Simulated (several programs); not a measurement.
## K3As (BiF3 type) from semi-empirical methods to plane-wave DFT

K3As in the BiF3-type structure, relaxed with r2SCAN in the unnamed code, was computed with several methods. The symmetry is Fm-3m (No. 225, cubic); a = 8.054 Å in the conventional setting, 32.66 Å³ an atom. K has 4 K at 3.49 Å and 4 As at 3.49 Å; K has 8 K at 3.49 Å and 6 As at 4.03 Å; As has 14 K at 3.49–4.03 Å. No spin polarisation and no zero-point or thermal motion; the cell was built from a prototype and may be hypothetical.

```
CELL_PARAMETERS angstrom
0.00000 4.02715 4.02715
4.02715 0.00000 4.02715
4.02715 4.02715 0.00000
ATOMIC_POSITIONS crystal
K 0.25000 0.25000 0.25000
K 0.75000 0.75000 0.75000
K 0.50000 0.50000 0.50000
As 0.00000 0.00000 0.00000
```

Gaps and times are for a single point on this cell; volume and bulk modulus come from each method's own relaxation or energy curve at fixed shape. Times are rough, from shared hosts (Arm Neoverse V1; Arm Neoverse V2). A dagger marks a closed or tiny gap in a crystal that DFT finds insulating: a failure of the method or a wrong SCF state. The energy curve of GFN2-xTB (tblite) is jagged, so its SCF state, and with it the gap, is in doubt. PM6 (MOPAC), PM7 (MOPAC), GFN1-xTB (tblite), GFN2-xTB (tblite) treat a cluster of cells at its zone centre, which samples few k points: where these miss a band edge, the gap comes out too large for that reason alone. Gaps from k meshes are read at a limited set of points (mesh, symmetry points, PBE's band edges), so each method's own least gap may be somewhat smaller. xTB and the PM methods were fitted mostly to molecules, and can miss a solid's gap by electronvolts. Minimal bases can be far off for gaps. Times of the plane-wave ladder aren't listed, since it ran on unlike processors and cards. GLLB-SC's gap includes the derivative discontinuity. G0W0 is at finite bands, cutoff and mesh. d marks a direct gap, i an indirect one (no mark: not told apart), a dash a value that wasn't computed or didn't pass its checks.

```csv
method,kind,gap (eV),own volume (Å³/atom),bulk modulus (GPa),atoms computed,processor time
PM7 (MOPAC),semi-empirical,5.72,–,–,cluster,–
GFN1-xTB (tblite),tight binding,0.00†,–,–,cluster,–
light PBE (260 eV and a coarse mesh),light plane-wave,0.57 i,–,–,4,0.9 s
GFN2-xTB (tblite),tight binding,0.00†,–,–,cluster,–
PBE,semilocal,0.67 i,34.42,14,4,–
PM6 (MOPAC),semi-empirical,2.59,–,–,cluster,–
r2SCAN,semilocal,1.19 i,32.66,17,4,–
PBE/SZV (CP2K),small basis,0.00†,–,–,4,–
PBE/DZVP (CP2K),small basis,0.78 i,34.25,14,4,–
PBE/single zeta (GPAW),small basis,0.26 i,–,–,4,–
GLLB-SC (GPAW),model potential,2.89,–,–,4,–
G0W0@PBE (80 eV screening cutoff),many-body,1.27,–,–,4,–
```

Against r2SCAN (1.19 eV) and with closed or daggered gaps left aside, the nearest gap at the points sampled is that of G0W0@PBE (80 eV screening cutoff) (+0.08 eV) and the farthest that of PM7 (MOPAC) (+4.53 eV). r2SCAN is only a yardstick of convenience: semilocal gaps usually lie below measured ones, which GLLB-SC and hybrids aim to mend.

Volumes against r2SCAN's: PBE +5.4 %, PBE/DZVP (CP2K) +4.9 %.

The runs are scalar-relativistic, without spin-orbit coupling.
